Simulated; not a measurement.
# Si: properties of a relaxed candidate

The task, for Si: compute bands, density of states and charges.

Program: an electronic-structure code. Level of theory: DFT PBE, scalar-relativistic, plane waves, PAW. These are calculated values, not measurements.

1 further run of the same task is left out (set aside as unsound or not needed).

## 1. The starting structure

It takes space group P6_3/mmc (No. 194, hexagonal). The conventional cell has a = 3.994 Å, b = 3.994 Å, c = 9.788 Å, α = 90.00°, β = 90.00°, γ = 120.00°. Si (site symmetry -6m2) is surrounded by 3 Si at 2.31 Å. Around Si (site symmetry 3m) lie 3 Si at 2.47 Å.

Coordinates:

```cif
data_structure
_symmetry_space_group_name_H-M 'P 1'
_symmetry_Int_Tables_number 1
_cell_length_a 3.9943
_cell_length_b 3.9943
_cell_length_c 9.7883
_cell_angle_alpha 90.000
_cell_angle_beta 90.000
_cell_angle_gamma 120.000
_cell_volume 135.24
loop_
_atom_site_label
_atom_site_type_symbol
_atom_site_fract_x
_atom_site_fract_y
_atom_site_fract_z
_atom_site_occupancy
Si1 Si 0.00000 0.00000 0.25000 1
Si2 Si 0.00000 0.00000 0.75000 1
Si3 Si 0.33333 0.66667 0.54577 1
Si4 Si 0.66667 0.33333 0.04577 1
Si5 Si 0.66667 0.33333 0.45423 1
Si6 Si 0.33333 0.66667 0.95423 1
Si7 Si 0.33333 0.66667 0.25000 1
Si8 Si 0.66667 0.33333 0.75000 1
```

The cell was relaxed beforehand at this level, from a database cell with other species swapped in; it needn't be the stable form of this composition. At a tolerance of 0.05 Å it has space group P6_3/mmc (No. 194); it has 16.91 Å³/atom, an uncorrected energy of +0.55 eV/atom over the standard state.

## 2. Electronic structure at the relaxed geometry

Input file input.yaml:

```yaml
crystal:
  lattice:
    - [3.994294967, 0.0, 0.0]
    - [-1.9971474835, 3.4591609116, 0.0]
    - [0.0, 0.0, 9.7883456067]
  atoms:
    - { symbol: Si, position: [0.0, 0.0, 0.25] }
    - { symbol: Si, position: [0.0, 0.0, 0.75] }
    - { symbol: Si, position: [0.3333333333, 0.6666666667, 0.5457698276] }
    - { symbol: Si, position: [0.6666666667, 0.3333333333, 0.0457698276] }
    - { symbol: Si, position: [0.6666666667, 0.3333333333, 0.4542301724] }
    - { symbol: Si, position: [0.3333333333, 0.6666666667, 0.9542301724] }
    - { symbol: Si, position: [0.3333333333, 0.6666666667, 0.25] }
    - { symbol: Si, position: [0.6666666667, 0.3333333333, 0.75] }
basis:
  ecutwfc: 420
kpoints:
  mp_grid: { grid: [12, 12, 4] }
  band_path:
    path:
      - [[0.0, 0.0, 0.0], [0.5, 0.0, 0.0], [0.33333333, 0.33333333, 0.0], [0.0, 0.0, 0.0], [0.0, 0.0, 0.5], [0.5, 0.0, 0.5], [0.33333333, 0.33333333, 0.5], [0.0, 0.0, 0.5]]
      - [[0.5, 0.0, 0.5], [0.5, 0.0, 0.0]]
      - [[0.33333333, 0.33333333, 0.5], [0.33333333, 0.33333333, 0.0]]
    npoints: 14
hamiltonian:
  xc: pbe
scf:
  occupations: { method: gaussian, width: 0.1 }
  n_extra_bands: 20
output:
  forces: true
  stress: true
  eigenvalues: true
  populations: true
  dos: { projected: true, de: 0.02, nscf_kmesh: { grid: [15, 15, 5] } }
  bader: true
  write_density: true
  write_potential: true
  elf: true
  volumetric_format: npy
```

Command:

```bash
dft run input.yaml --threads 1 --pin off --max-ram 2560MiB --backend cpu --events-out ev --progress --plain --runs-dir out
```

Standard output:

```text
Warning: RAYON_NUM_THREADS=1 ignored (pool sized by the plan → 1); use --threads N
scf.n_extra_bands = 20 over 16 filled bands (N_el = 32.0): the run solves 36 bands
Engine: dft, aarch64-unknown-linux-gnu
Pseudopotentials: kind: paw
Pseudopotential: Si, paw, valence charge 4, recommended cutoff 420 eV (normal), Si.paw
Functional definition: PBE
  parameter kappa = 0.804
  parameter beta = 0.06672455060314922
  exchange = pbe_x(kappa = kappa, mu = beta*pi^2/3)
  correlation = pbe_c(beta = beta)
Crystal: 8 atoms, lattice volume = 135.245 Å³
Basis set: ecut = 420 eV, 2649 PW (Γ), exchange–correlation on 54×54×144 points (8 copies of the dense FFT grid, shifted against one another)
Bands: 36, of which v1, the nominal top of the filled ones, is band 16 counted from 1 (15 counted from 0)
Symmetry: 24 space group operations
Space group: P63/mmc (ITA 194), of the structure as read, at distance tolerance 5.1e-5 Å
k-points: 57 of 576
Non-local potential: Si, projectors of the file, l = 0: 2, l = 1: 2, l = 2: 2
PAW form: soft (Blöchl's): semilocal exchange-correlation on the pseudo side does not see the compensation charge
PAW one-centre angular grid: Si, 110 points (default); XC on 64 Gauss nodes
Initial density: superposition of atomic densities (neutral atoms: chi_scale 0, normalization atom), corrected by the library's trained network
Initial wavefunctions: pseudopotential atomic-orbital guess
Functional: x = pbe(κ = 0.804, μ = 0.2195149727645171), c = pbe(β = 0.06672455060314922)
SCF iter   1: F=—  HF=-5082.122635 eV  |F-HF|=—  |Δ(HF+E_count)|=         —  Δρ=3.47e-3  dr2=2.02e-2  ethr=1.77e-3  ⟨swp⟩=5.9  Hψ=10639  notcnv=0  defer=276
preconditioner: auto → Kerker (q_TF=auto, 2.146 Å⁻¹)  [metal: Δε(μ)=0.012 eV  Ē_g=10.298 eV  σ=0.100 eV  W_gap=0.07  n_scr=24 (ndim 8)  ℏωp=18.1 eV  f_vac=0.000  D(μ)=3.59/eV (n_scr^D=24)]
SCF iter   2: F=—  HF=-5082.121316 eV  |F-HF|=—  |Δ(HF+E_count)|=   1.32e-3  Δρ=2.04e-3  dr2=7.67e-3  ethr=6.32e-5  ⟨swp⟩=1.0  Hψ=2509  notcnv=0  defer=307
SCF iter   3: F=—  HF=-5082.119865 eV  |F-HF|=—  |Δ(HF+E_count)|=   1.45e-3  Δρ=2.45e-4  dr2=1.08e-4  ethr=2.40e-5  ⟨swp⟩=2.6  Hψ=2267  notcnv=0  defer=307
SCF iter   4: F=—  HF=-5082.119861 eV  |F-HF|=—  |Δ(HF+E_count)|=   3.96e-6  Δρ=1.19e-4  dr2=2.31e-5  ethr=3.39e-7  ⟨swp⟩=1.4  Hψ=1521  notcnv=0  defer=307
SCF iter   5: F=—  HF=-5082.119917 eV  |F-HF|=—  |Δ(HF+E_count)|=   5.60e-5  Δρ=2.16e-5  dr2=1.58e-6  ethr=7.23e-8  ⟨swp⟩=2.7  Hψ=2283  notcnv=0  defer=307
SCF iter   6: F=—  HF=-5082.119916 eV  |F-HF|=—  |Δ(HF+E_count)|=   1.55e-7  Δρ=5.89e-6  dr2=1.18e-7  ethr=4.92e-9  ⟨swp⟩=2.6  Hψ=2082  notcnv=0  defer=307
SCF iter   7: F=-5082.119916 eV  HF=-5082.119916 eV  |F-HF|=4.64e-10  |Δ(HF+E_count)|=   1.32e-8  Δρ=9.98e-7  dr2=2.06e-9  ethr=3.13e-10  ⟨swp⟩=13.9  Hψ=14211  notcnv=0
SCF 1 converged in 7 iterations: F = -5082.119916 eV  dr2 = 2.06e-9
NSCF: frozen V_eff on 129 k-points
NSCF: frozen V_eff on 81 k-points
SCF converged after 7 iterations
Free energy (F): -5082.119916 eV
Harris-Foulkes:  -5082.119916 eV  (|F-HF|=4.64e-10)
Internal energy: -5082.101926 eV  (E = F + TS)
E sigma→0 (E₀):  -5082.110921 eV
Entropy (-TS):   -0.017991 eV (-2.249 meV/atom)
Fermi energy:    8.453241 eV
--- Per-component energies (eV) ---
  E_band       = 100.128183
  E_kinetic    = 320.527477
  E_local      = -79.680920  (includes V_loc(G=0)·N_el)
  E_nonlocal   = 205.438018
  E_hartree    = 23.042784
  E_xc         = -442.973187
  E_vxc        = -375.774221  (∫ρ·V_xc dr)
  E_paw        = -4098.632404  (= ΣΔE_a)
  E_vpaw       = -16.467588  (= ΣTr[D̂ρ^β])
  E_aug_tail   = 0.000055  (compensation charges beyond the density's cutoff)
  E_ewald      = -1009.823750
  E_smearing   = -0.017991  (= −TS)
  E_closure    = 0.000000  (closes the sum)
  Σ components = -5082.119916   (vs F -5082.119916, Δ=0.00e0)
--- Forces (eV/Å), atoms counted from 1 ---
  atom   1  Si     0.00000000     0.00000000    -0.00000000
  atom   2  Si     0.00000000    -0.00000000     0.00000000
  atom   3  Si     0.00000000     0.00000000    -0.00058209
  atom   4  Si     0.00000000    -0.00000000    -0.00058209
  atom   5  Si     0.00000000    -0.00000000     0.00058209
  atom   6  Si     0.00000000     0.00000000     0.00058209
  atom   7  Si     0.00000000     0.00000000     0.00000000
  atom   8  Si     0.00000000     0.00000000    -0.00000000
  max |Σ_I F_I| component: 4.63e-17 eV/Å
--- Stress (GPa, compression-positive) ---
       -0.036403       0.000000      -0.000000
        0.000000      -0.036403       0.000000
       -0.000000       0.000000       0.022539
  P = ⅓ Tr σ = -0.0168 GPa (-0.168 kbar)
--- Band table (eV; the first three rows and the last of 57) ---
  k-point 0: bands = ["-4.7328", "-3.6580", "-2.8196", "0.2488", "2.1419", "5.9011", "5.9011", "6.0820", "6.0820", "6.9112", "7.0866", "7.0866", "7.2736", "7.2736", "7.7400", "7.8690", "8.2597", "8.2617", "8.7312", "8.7312", "10.3087", "10.4664", "10.4664", "10.6738", "11.3907", "11.3907", "11.8524", "12.7018", "12.8663", "12.9357", "12.9357", "13.9849", "13.9849", "14.9964", "14.9964", "15.2299"]
  k-point 1: bands = ["-4.6454", "-3.9843", "-2.3253", "-0.4139", "2.9536", "5.9353", "5.9353", "5.9813", "6.0666", "6.0666", "7.0690", "7.0690", "7.1768", "7.1768", "7.2951", "7.8264", "8.7172", "8.9166", "9.0246", "9.0246", "10.3144", "10.3144", "10.4346", "10.5606", "11.2988", "11.2988", "12.0276", "12.4317", "12.4317", "12.5560", "12.8827", "14.6142", "14.6142", "15.6953", "15.6953", "15.7343"]
  k-point 2: bands = ["-4.3874", "-4.3874", "-1.4289", "-1.4289", "4.4058", "4.4058", "6.0105", "6.0105", "6.0105", "6.0105", "7.0728", "7.0728", "7.0728", "7.0728", "7.4843", "7.4843", "9.0809", "9.0809", "9.6792", "9.6792", "9.6792", "9.6792", "10.6329", "10.6329", "11.6949", "11.6949", "11.6949", "11.6949", "12.0360", "12.0360", "14.1483", "14.1483", "15.9258", "15.9258", "15.9258", "15.9258"]
  k-point 56: bands = ["-1.1131", "-1.1131", "-0.3622", "-0.3622", "-0.2584", "-0.2584", "1.6681", "1.6681", "2.9463", "2.9463", "4.0692", "4.0692", "7.7952", "7.7952", "8.0486", "8.0486", "8.8909", "8.8909", "11.0836", "11.0836", "11.7408", "11.7408", "12.2632", "12.2632", "13.7825", "13.7825", "14.3870", "14.3870", "15.3651", "15.3651", "16.4269", "16.4269", "17.4408", "17.4408", "17.5202", "17.5202"]
--- Löwdin populations: 8 sites ---
  site symbol       q [e]
     0     Si      3.9374
     1     Si      3.9374
     2     Si      3.9804
     3     Si      3.9804
     4     Si      3.9804
     5     Si      3.9804
     6     Si      3.8123
     7     Si      3.8123
  spilling = 0.018099 (of n_electrons = 32.000000)
--- Bader charges: 8 sites ---
  site symbol  charge [e]  shift [e]
     0     Si     -0.0234     0.0011
     1     Si     -0.0234     0.0011
     2     Si     -0.0380     0.0000
     3     Si     -0.0380     0.0000
     4     Si     -0.0380     0.0000
     5     Si     -0.0380     0.0000
     6     Si      0.0993     0.0011
     7     Si      0.0993     0.0011
  estimated error of the sums over rays = 5.7e-4 e
```

It took 1.8 min on 1 thread of Arm Neoverse V2, shared host; peak memory 0.58 GiB.

Per atom:

| atom | Löwdin electrons | Bader charge (e) | Bader volume (Å³) |
| --- | --- | --- | --- |
| Si1 | 3.94 | -0.02 | 16.9 |
| Si2 | 3.94 | -0.02 | 16.9 |
| Si3 | 3.98 | -0.04 | 17.9 |
| Si4 | 3.98 | -0.04 | 17.9 |
| Si5 | 3.98 | -0.04 | 17.9 |
| Si6 | 3.98 | -0.04 | 17.9 |
| Si7 | 3.81 | +0.10 | 15.0 |
| Si8 | 3.81 | +0.10 | 15.0 |

The Löwdin counts miss 0.58 of the 32 electrons, which the atomic orbitals do not span, so they are no charges.

From bands.tsv, the levels nearest the Fermi level at the path's corners, in eV from the Fermi level:

```tsv
point	band 13	band 14	band 15	band 16	band 17	band 18	band 19	band 20
Γ	-1.18	-1.18	-0.71	-0.58	-0.19	-0.19	0.28	0.28
M	-2.71	-2.12	-2.11	-1.26	-0.55	1.88	2.15	2.27
K	-2.79	-2.79	-1.66	1.36	1.36	2.13	3.05	3.05
Γ	-1.18	-1.18	-0.71	-0.58	-0.19	-0.19	0.28	0.28
A	-1.38	-1.38	-0.97	-0.97	0.63	0.63	1.23	1.23
L	-1.65	-1.65	-1.24	-1.24	-0.07	-0.07	0.26	0.26
H	-0.66	-0.66	-0.41	-0.41	0.44	0.44	2.63	2.63
A	-1.38	-1.38	-0.97	-0.97	0.63	0.63	1.23	1.23
L	-1.65	-1.65	-1.24	-1.24	-0.07	-0.07	0.26	0.26
M	-2.71	-2.12	-2.11	-1.26	-0.55	1.88	2.15	2.27
H	-0.66	-0.66	-0.41	-0.41	0.44	0.44	2.63	2.63
K	-2.79	-2.79	-1.66	1.36	1.36	2.13	3.05	3.05
```

Counts of states by energy window (eV from the Fermi level), total and by projection:

| from | to | total | Si 3s | Si 3p |
| --- | --- | --- | --- | --- |
| -8 | -7 | 2.31 | 1.16 | 1.14 |
| -7 | -6 | 2.29 | 1.10 | 1.18 |
| -6 | -5 | 2.30 | 0.68 | 1.60 |
| -5 | -4 | 3.38 | 0.60 | 2.75 |
| -4 | -3 | 3.21 | 0.57 | 2.60 |
| -3 | -2 | 3.00 | 0.55 | 2.37 |
| -2 | -1 | 3.62 | 0.62 | 2.85 |
| -1 | 0 | 3.44 | 0.61 | 2.64 |
| 0 | 1 | 3.69 | 0.70 | 2.68 |
| 1 | 2 | 3.91 | 0.58 | 2.93 |
| 2 | 3 | 3.51 | 0.50 | 2.52 |
| 3 | 4 | 4.18 | 0.62 | 2.71 |
| 4 | 5 | 4.53 | 0.60 | 2.73 |
| 5 | 6 | 4.48 | 0.46 | 2.50 |

Below -8 eV lie 8 or so more states.

Density in a lattice plane of the grid's cell (edges 3.99 and 9.79 Å, at 0.333 of the third edge), which holds Si.

Ten even steps from ' ' (0.08 e/Å³) to '@' (0.56 e/Å³):
```
::::::::--========--
..::::::..::::::::..
::::::::::--====--::
--::::--==**==--**++
==----==**##..  ++##
--::::--==**==--**++
::::::::::--====--::
..::::::..::::::::..
::::::::--========--
--::::--++**==--**++
::....::==**..  ==++
..    ..--++++==++==
::::::::::::--==--::
--****==::..      ..
==@@@@**::        ..
--****==::..      ..
::::::::::::--==--::
..    ..--++++==++==
::....::==**..  ==++
--::::--++**==--**++
```
Columns run along the first of these edges and rows up along the second, over one cell in 10 and 20 even steps from the bottom left corner. Atoms in the plane (fractional): Si at (0.67, 0.05), Si at (0.67, 0.45), Si at (0.67, 0.75).

ELF in the same plane.

Ten even steps from ' ' (0.10) to '@' (0.91):
```
++++++++++**++++++++
--====--::::----::::
::----::--==++++==--
++====++****----++##
##====**%%**--++==%%
++====++****----++##
::----::--==++++==--
--====--::::----::::
++++++++++**++++**++
**====**####--::**%%
++::::==##**--++==##
--..  ::++##**++##**
::--==----++##%%**--
++%%%%**::..::::..::
##@@@@%%--        ::
++%%%%**::..::::..::
::--==----++####**--
--..  ::++##**++##**
++::::==##**--++==##
**====**%%##--::**%%
```
Columns run along the first of these edges and rows up along the second, over one cell in 10 and 20 even steps from the bottom left corner. Atoms in the plane (fractional): Si at (0.67, 0.05), Si at (0.67, 0.45), Si at (0.67, 0.75).

Both are smooth fields of the valence electrons: close to the nuclei they are not physical.

Maxima of ELF outside the ion cores: 0.92 on the Si–Si line, 1.0 Å from Si; 0.78 beside Si, off the lines to its neighbours, 1.0 Å from Si; 0.58 in the shell around Si, 1.0 Å from Si.

## 3. The same system, input altered

Input file input.yaml:

```yaml
crystal:
  lattice:
    - [3.994294967, 0.0, 0.0]
    - [-1.9971474835, 3.4591609116, 0.0]
    - [0.0, 0.0, 9.7883456067]
  atoms:
    - { symbol: Si, position: [0.0, 0.0, 0.25] }
    - { symbol: Si, position: [0.0, 0.0, 0.75] }
    - { symbol: Si, position: [0.3333333333, 0.6666666667, 0.5457698276] }
    - { symbol: Si, position: [0.6666666667, 0.3333333333, 0.0457698276] }
    - { symbol: Si, position: [0.6666666667, 0.3333333333, 0.4542301724] }
    - { symbol: Si, position: [0.3333333333, 0.6666666667, 0.9542301724] }
    - { symbol: Si, position: [0.3333333333, 0.6666666667, 0.25] }
    - { symbol: Si, position: [0.6666666667, 0.3333333333, 0.75] }
basis:
  ecutwfc: "30 meV"
kpoints:
  mp_grid: { grid: [12, 12, 4] }
hamiltonian:
  xc: pbe
scf:
  occupations: { method: gaussian, width: 0.1 }
  max_iter: 50
output:
  forces: true
  eigenvalues: true
  stress: true
```

Command:

```bash
dft run input.yaml --threads 1 --pin off --max-ram 2560MiB --backend cpu --events-out ev --progress --plain --runs-dir out
```

Standard output:

```text
Error: inconsistent input (basis.ecutwfc, kpoints): the smallest per-k basis holds n_pw = 0 plane waves (k-point 1, counted from 0 among those solved) but the deck needs at least 17 band(s) per channel, and no run solves more bands than the smallest per-k basis has plane waves; raise basis.ecutwfc until the smallest per-k basis, which caps the automatic band count, holds at least 17 plane waves
```

Wall time 0.04 s (1 thread of Arm Neoverse V2, shared host); peak memory 0.068 GiB.

## 4. Diagnosis

The run ended at the input check. It says: «inconsistent input (basis.ecutwfc, kpoints): the smallest per-k basis holds n_pw = 0 plane waves (k-point 1, counted from 0 among those solved) but the deck needs at least 17 band(s) per channel ...»

Look at the input: basis.ecutwfc is 30 meV. A slip in the unit of the value. At this value the smallest basis holds 0 plane waves, fewer than the 17 bands to be solved.

The cure: set basis.ecutwfc to 420.

## 5. Results

| quantity | value |
| --- | --- |
| gap | none (metal) |
| states at the Fermi level | 2.50 per eV per cell |
| Bader charges | Si -0.04 to +0.10 e |

**Reading.** Bands cross the Fermi level: a metal at this level of theory. Of the projected weight within 0.25 eV of the Fermi level, the largest part is Si 3p (78 %).
